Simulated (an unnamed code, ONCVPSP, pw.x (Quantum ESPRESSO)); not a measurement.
# H (Z = 1): does the ONCV potential hold in the solid?

```json
{"Element": "H (Z = 1)", "Generator": "ONCVPSP 4.0.1.1 (patched build)", "Type": "optimised norm-conserving Vanderbilt (ONCV)", "Functional": "PBE", "Relativity": "scalar-relativistic", "Frozen core": "none", "Valence charge": "1", "Reference configuration": "1s1", "Partial waves": "1s: rc 1.45 bohr, ncon 4, nbas 8, qcut 10.4 1/bohr, 1 projector; p scattering state at 0.03 Ha: rc 1.55 bohr, ncon 3, nbas 7, qcut 5.9 1/bohr, 3 projectors, debl 1.9 Ha", "Local potential": "polynomial inside 1.25 bohr (lpopt 4, dvloc0 2 Ha)", "Core correction": "none"}
```

Atomic tests: cutoffs needed: 17 Ha and 25 Ha (the cutoffs (Ha) at which the residual kinetic energy of the hardest occupied pseudo-wave falls to 1 and 0.1 mHa per electron); ghost test: no bound ghost flagged; no localised positive-energy state flagged.

Crystal test: bcc H in pw.x 7.5, no spin, 18³ k-points, Fermi–Dirac smearing 0.01 Ry, cutoffs 60/240 Ry. The reference is all-electron LAPW (unnamed code) with the same functional, mesh and smearing; V0 and B0 come from Birch–Murnaghan fits to the pressures at five volumes. Errors are pseudo minus all-electron; Δ is the rms difference of the E(V) curves that follow from these fits, minima aligned, over ±6 % about the mean V0. Mesh and smearing are coarse, so the numbers serve the comparison and aren't converged zero-temperature values; the lattice is a test structure that the element need not adopt.

```tsv
V (Å³/atom)	P all-electron (GPa)	P pseudo (GPa)
2.881	3.34	7.33
2.957	0.38	4.06
3.033	-2.27	1.13
3.109	-4.64	-1.50
3.185	-6.78	-3.87
```

All-electron: a0 = 1.811 Å (V0 = 2.97 Å³/atom), B0 = 107.8 GPa.

Pseudopotential: mean pressure error (GPa): +3.43; a0 (Å): 1.830; a0 error (%): +1.08; B0 error (%): -0.4; Δ (meV/atom): 2.3. This is a poor potential for the solid.

At the middle volume, how do free energy and pressure move when the wave cutoff is lowered (ecutrho kept at four times it)?

| cutoff (Ry) | shift of F (meV/atom) | shift of P (GPa) |
| --- | --- | --- |
| 27 | +70.6 | -7.49 |
| 36 | +21.7 | -3.24 |
| 48 | +3.4 | -0.74 |

The run at the middle volume (195 k-points, 3 iterations) took about 2 s on one core of a shared host (Neoverse-N1, 64 threads, 124 GiB, load 51).
